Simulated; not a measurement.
**BAs: the cell at several levels of theory**

How does the equilibrium cell of BAs as a honeycomb monolayer depend on the functional? It is relaxed with PBE, r2SCAN, PBEsol, LDA and HSE06. This is a trial cell built on a prototype, not taken from a measured structure, and it needn't be the compound's ground state.

Code: an electronic-structure code. PAW datasets, plane waves, zero pressure. All values are calculated for a non-magnetic cell, which may be hypothetical.

### 1 Starting point

The sheet's in-plane cell has a = 3.288 Å, b = 3.288 Å (γ = 120.0°), and its outermost atoms lie 0.40 Å apart along the normal. Around B lie 3 As at 1.94 Å; around As lie 3 B at 1.94 Å.

Structure file:

```xyz
2
Lattice="3.2877 0.0000 0.0000 -1.6439 2.8473 0.0000 0.0000 0.0000 16.0000" Properties=species:S:1:pos:R:3 pbc="T T F"
B     0.0000    1.8982    8.0000
As    1.6439    0.9491    8.4000
```
Periodic in the plane only; c spans the vacuum.

### 2 Relaxing with PBE

input.yaml

```yaml
crystal:
  lattice:
    - [3.2877297566, 0.0, 0.0]
    - [-1.6438648783, 2.84725749, 0.0]
    - [0.0, 0.0, 16.0]
  atoms:
    - { symbol: B, position: [0.3333333333, 0.6666666667, 0.5] }
    - { symbol: As, position: [0.6666666667, 0.3333333333, 0.525] }
  periodic: [true, true, false]
kpoints:
  mp_grid: { grid: [12, 12, 1] }
hamiltonian:
  xc: pbe
scf:
  occupations: { method: fermi_dirac, width: 0.02 }
relax:
  f_tol: 0.005
  cell: {}
```

After this run come: r2SCAN: cell and atoms; Relaxing with PBEsol; LDA: cell and atoms; Relaxation with HSE06.

**Question.** What will these runs give? Wanted: for each run, a; area; SCF geometries.

As calculated:

| level | a (Å) | area (Å²/atom) | SCF geometries |
| --- | --- | --- | --- |
| PBE | 3.383 | 4.957 | 5 |
| r2SCAN | 3.366 | 4.905 | 4 |
| PBEsol | 3.362 | 4.894 | 4 |
| LDA | 3.337 | 4.822 | 5 |
| HSE06 | 3.363 | 4.898 | 5 |

From the start to the first minimum the area moved by +5.9 %. The area runs from LDA (least) to PBE (most), a spread of 2.8 %, or 1.4 % in length if all axes shared it alike. The meshes differ: PBE 12×12×1, r2SCAN 12×12×1, PBEsol 12×12×1, LDA 12×12×1, HSE06 6×6×1.

Wall time of the runs with 2 atoms in the input: LDA relaxation, 3.3 s; PBEsol relaxation, 3.7 s; r2SCAN relaxation, 15 s; PBE relaxation, 19 s; HSE06 relaxation, 85 s. They ran on one NVIDIA H100 GPU, with 2 threads of AMD EPYC 7R13 (Zen 3). This isn't a like-for-like benchmark. The hosts were shared with other jobs. The program was a development build.
